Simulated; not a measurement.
Theory: DFT PBE, scalar-relativistic, plane waves, PAW. All cells share a 420 eV cutoff and Γ-centred k meshes spaced about 0.3 Å⁻¹ or finer (0.25 for metals, 2π included). No spin polarisation in the final relaxations.

All energies are static (0 K, no zero-point motion). All come from trial cells, and lower structures may exist.

**Question.** Order these relaxed structures of Zr2Si4GePd by energy, lowest first, with the energy over the lowest of them.
A.

```xyz
8
Lattice="3.7749 0.0000 0.0000 0.0000 1.8381 10.1333 0.0000 -1.8381 10.1333" Properties=species:S:1:pos:R:3 pbc="T T T"
Zr    0.0000    0.0000   18.9096
Zr    1.8875    0.0000    1.6797
Si    0.0000    0.0000    4.8402
Si    1.8875    0.0000   14.9101
Si    0.0000    0.0000   10.9623
Si    1.8875    0.0000    9.5283
Ge    1.8875    0.0000    6.9001
Pd    0.0000    0.0000   13.3358
```

B.

```xyz
16
Lattice="3.6535 0.0000 0.0000 0.0000 3.8751 0.0000 0.0000 0.0000 19.5467" Properties=species:S:1:pos:R:3 pbc="T T T"
Zr    1.8268    0.0000    3.1082
Zr    0.0000    1.9376   16.4385
Zr    0.0000    0.0000   13.4295
Zr    1.8268    1.9376    6.1171
Si    0.0000    0.0000    0.0757
Si    1.8268    1.9376   19.4709
Si    0.0000    1.9376    3.9315
Si    1.8268    0.0000   15.6151
Si    1.8268    0.0000   10.1856
Si    0.0000    1.9376    9.3610
Si    0.0000    0.0000    5.2392
Si    1.8268    1.9376   14.3075
Ge    0.0000    0.0000    7.6810
Ge    1.8268    1.9376   11.8657
Pd    1.8268    0.0000   17.9920
Pd    0.0000    1.9376    1.5547
```

C.

```xyz
8
Lattice="3.8808 0.0000 0.0000 0.0000 3.8808 0.0000 0.0000 0.0000 8.8148" Properties=species:S:1:pos:R:3 pbc="T T T"
Zr    1.9404    1.9404    4.4074
Zr    0.0000    0.0000    0.0000
Si    0.0000    1.9404    6.7023
Si    1.9404    0.0000    6.7023
Si    0.0000    1.9404    2.1126
Si    1.9404    0.0000    2.1126
Ge    0.0000    0.0000    4.4074
Pd    1.9404    1.9404    0.0000
```

D.

```xyz
8
Lattice="-2.9832 2.9832 3.7299 2.9832 -2.9832 3.7299 2.9832 2.9832 -3.7299" Properties=species:S:1:pos:R:3 pbc="T T T"
Zr    0.0000    2.9832    0.0000
Zr    2.9832    0.0000    0.0000
Si   -1.2030    1.2030    5.6008
Si    1.2030   -1.2030    5.6008
Si    1.7802    1.7802   -1.8709
Si    1.2030    1.2030    1.8591
Ge    0.0000    0.0000    3.7299
Pd    0.0000    0.0000    0.0000
```

**Answer.** B (0 meV/atom), D (29 meV/atom), A (47 meV/atom), C (107 meV/atom). Forms: B Pmmn; D I-42m; A Amm2; C P4/mmm. Counting Pd, Si or Zr atoms around Ge (for each partner element, those within 1.25 times its shortest distance or 1.15 times the sum of covalent radii, where it is the nearest in units of that sum or under 1.3; a plus sign parts groups by distance over the sum of covalent radii): B has Ge 7; D has Ge 8+4; A has Ge 9; C has Ge 4. B holds Si–Si chains (shortest 2.34 Å); A holds Si–Si chains (shortest 2.37 Å) (bonds between like non-metal atoms; other contacts aren't counted).

With atoms moved at random, Pmmn (by 50 meV/atom) fell into a lower structure; I-42m came back. Without a clear test, and held by symmetry: Amm2 and P4/mmm. Some types were kept out of the candidates beforehand, so the set may lack a known form.

Timing: 6 of the runs behind this (PBE cell relaxation; inputs of 8 to 16 atoms) took 22 s to 3.2 min of wall time each (median 1.9 min), on one thread of Intel Xeon Platinum 8488C (Sapphire Rapids). Launch command: `dft run input.yaml --threads 1 --pin off --max-ram 2560MiB --backend cpu --events-out ev --progress --plain --runs-dir out`. The hosts were shared with other jobs. The program was a development build.
